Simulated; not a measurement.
**Mo$_{3}$WSe$_{8}$: phonons across the zone**

Theory: DFT PBE, scalar-relativistic, plane waves, PAW. Cutoff 420 eV, 12×12×1 k-points (Γ-centred), fixed occupations. No spin polarisation. Phonons by linear response, acoustic sum rule imposed.

Relaxed structure:
```xyz
12
Lattice="3.3206 0.0000 0.0000 -1.6603 2.8758 0.0000 0.0000 0.0000 30.3477" Properties=species:S:1:pos:R:3 pbc="T T T"
Mo    0.0000    1.9172   15.1738
Mo    1.6603    0.9586   22.7455
Mo    1.6603    0.9586    7.6022
W     0.0000    1.9172    0.0000
Se    0.0000    1.9172   21.0766
Se    0.0000    1.9172    5.9334
Se    1.6603    0.9586   13.5050
Se    1.6603    0.9586   28.6694
Se    0.0000    1.9172   24.4143
Se    0.0000    1.9172    9.2710
Se    1.6603    0.9586   16.8427
Se    1.6603    0.9586    1.6783
```

The structure comes from a generated guess, relaxed at this level; another structure or a mixture of phases may lie lower. Spin–orbit coupling is left out, which matters for heavy elements. The q mesh is coarse, so values between its points are rough. Modes under 40 cm⁻¹ are poorly fixed. No dispersion correction is applied, so modes and constants that involve weak contacts between layers, chains or molecules come out too soft.

Force constants from linear response on a 3×3×1 q mesh.

Path: Γ–M–K–Γ–A–L–H–A | L–M | H–K. Only the points of the 3×3×1 mesh were computed; the rest is interpolation, which is rough on so few points. On the mesh no mode is imaginary. Distance along the path (Å⁻¹), then the branches (cm⁻¹, negative for imaginary; the LO field is included):
```
0.000  0 0 0 3 3 4 4 5 5 5 5 7 162 162 162 162 162 162 168 168 235 235 235 239 239 241 277 277 277 277 277 280 298 342 343 343
0.273  25 29 29 29 38 41 41 41 61 70 70 71 164 164 164 170 173 174 174 179 227 228 228 229 238 251 277 277 277 282 283 283 290 334 334 334
0.546  62 68 68 68 70 76 76 76 106 125 125 125 169 169 169 177 191 192 192 199 215 215 215 216 236 256 271 276 276 276 285 285 285 315 315 315
0.819  91 98 99 99 99 106 106 106 125 151 151 152 175 175 175 183 198 198 198 208 208 208 208 215 233 254 256 274 274 274 285 285 285 297 297 297
1.092  98 107 107 107 116 125 125 126 126 155 155 155 178 178 178 186 195 196 196 204 210 210 210 219 232 250 255 273 273 273 284 284 284 290 290 290
1.250  100 111 111 111 116 125 125 125 126 152 152 153 181 181 181 189 195 195 195 203 208 208 208 217 234 249 254 273 273 273 285 285 285 289 289 289
1.408  101 117 119 119 119 127 127 127 127 149 149 149 187 187 187 193 194 194 196 202 204 204 204 212 239 246 252 271 271 271 286 286 286 287 287 287
1.565  98 119 121 121 121 130 130 130 133 152 152 152 190 190 190 195 195 195 198 200 200 200 204 207 242 243 249 269 269 269 282 282 282 290 290 290
1.723  96 120 120 120 120 132 132 132 136 156 156 156 189 189 189 197 197 197 197 197 197 198 205 207 242 244 248 268 268 268 281 281 281 291 291 291
2.038  101 108 117 118 118 120 120 120 125 145 145 145 187 187 187 196 196 196 196 202 203 203 205 210 240 247 252 272 272 272 287 287 287 288 288 288
2.354  72 79 79 79 82 90 90 91 112 132 132 132 174 174 174 182 194 194 195 203 211 211 211 212 237 256 264 277 277 277 284 284 284 308 308 308
2.669  30 34 34 34 44 48 48 48 69 80 80 80 165 165 165 171 176 176 177 182 224 227 227 227 238 253 277 277 277 283 283 283 288 332 332 332
2.985  0 0 0 3 3 4 4 5 5 5 5 7 162 162 162 162 162 162 168 168 235 235 235 239 239 241 277 277 277 277 277 280 298 342 343 343
2.998  0 0 0 3 3 4 4 5 5 5 6 7 162 162 162 162 162 162 168 168 235 235 235 239 239 241 277 277 277 277 277 277 298 343 343 343
3.023  1 1 1 3 3 4 4 4 5 5 6 7 162 162 162 162 162 162 168 168 235 235 235 239 239 241 277 277 277 277 277 277 298 343 343 343
3.049  1 1 2 2 2 4 4 4 5 5 6 7 162 162 162 162 162 162 168 168 235 235 235 239 239 241 277 277 277 277 277 277 298 343 343 343
3.075  2 2 2 2 2 3 4 4 5 5 6 7 162 162 162 162 162 162 168 168 235 235 235 239 239 241 277 277 277 277 277 277 298 343 343 343
3.225  11 14 14 14 20 21 21 22 32 36 36 37 163 163 163 165 166 166 169 171 233 233 233 234 238 246 277 277 277 280 280 281 296 340 341 341
3.498  42 48 48 48 55 60 60 60 87 100 100 101 166 166 166 173 183 183 183 189 220 222 222 222 237 255 276 276 276 281 284 284 284 326 326 326
3.771  81 82 88 88 88 89 89 89 119 142 142 142 172 172 172 180 197 197 197 206 210 210 210 214 235 257 261 275 275 275 285 285 285 305 305 305
4.044  96 105 105 105 111 120 120 120 126 154 154 154 177 177 177 186 197 197 197 206 209 209 209 218 232 251 255 273 273 273 284 284 284 291 292 292
4.259  99 108 108 108 116 125 125 126 126 154 154 154 179 179 179 187 195 195 195 204 209 209 209 218 232 250 254 273 273 273 284 284 284 289 290 290
4.417  101 115 115 115 116 125 126 126 126 150 150 150 184 184 184 192 194 194 194 203 206 206 206 214 237 248 253 272 272 272 286 286 286 287 287 287
4.575  100 118 121 121 121 128 128 129 130 150 150 150 190 190 190 193 193 193 198 202 202 202 202 209 241 245 250 270 270 270 284 284 284 289 289 289
4.732  96 120 120 120 120 132 132 132 135 154 154 154 189 189 189 196 196 196 198 198 198 198 206 206 242 244 249 269 269 269 281 281 281 291 291 291
4.969  98 118 121 121 121 129 129 129 133 151 151 151 190 190 190 195 195 195 199 199 199 199 205 207 243 243 249 269 270 270 282 283 283 290 290 290
5.284  92 96 100 100 101 108 108 108 119 141 141 142 180 180 180 189 197 197 197 206 206 206 206 211 238 254 254 276 276 276 285 285 285 297 297 297
5.600  51 56 56 57 64 70 70 70 95 111 111 111 168 168 168 176 187 187 187 194 217 219 219 219 238 255 277 277 277 277 284 284 284 321 321 321
5.915  13 16 16 16 23 24 24 25 36 42 42 42 163 163 163 166 167 167 169 172 233 233 233 233 238 247 277 277 277 280 281 282 296 340 340 340
6.073  98 107 107 107 116 125 125 126 126 155 155 155 178 178 178 186 195 196 196 204 210 210 210 219 232 250 255 273 273 273 284 284 284 290 290 290
6.099  98 107 107 107 116 125 125 126 126 155 155 155 178 178 178 186 195 196 196 204 210 210 210 219 232 250 255 273 273 273 284 284 284 290 290 290
6.125  98 107 107 107 116 125 125 126 126 155 155 155 178 178 178 186 195 196 196 204 210 210 210 219 232 250 255 273 273 273 284 284 284 290 290 290
6.150  98 107 107 107 116 125 125 126 126 155 155 155 178 178 178 186 195 196 196 204 210 210 210 219 232 250 255 273 273 273 284 284 284 290 290 290
6.176  98 107 107 107 116 125 125 126 126 155 155 155 178 178 178 186 195 196 196 204 210 210 210 219 232 250 255 273 273 273 284 284 284 290 290 290
6.189  96 120 120 120 120 132 132 132 136 156 156 156 189 189 189 197 197 197 197 197 197 198 205 207 242 244 248 268 268 268 281 281 281 291 291 291
6.215  96 120 120 120 120 132 132 132 136 156 156 156 189 189 189 197 197 197 197 197 197 198 205 207 242 244 248 268 268 268 281 281 281 291 291 291
6.241  96 120 120 120 120 132 132 132 136 156 156 156 189 189 189 197 197 197 197 197 197 198 205 207 242 244 248 268 268 268 281 281 281 291 291 291
6.267  96 120 120 120 120 132 132 132 136 156 156 156 189 189 189 197 197 197 197 197 197 198 205 207 242 244 248 268 268 268 281 281 281 291 291 291
```

The PBE phonon run behind this took 24 min of wall time on 4 threads of AMD EPYC 9R45 (Zen 5), with a peak memory of 5.4 GiB. Launch command: `dft run input.yaml --threads 4 --pin off --max-ram 8192MiB --backend cpu --events-out ev --progress --plain --runs-dir out`. The host was shared, and the program was a development build.
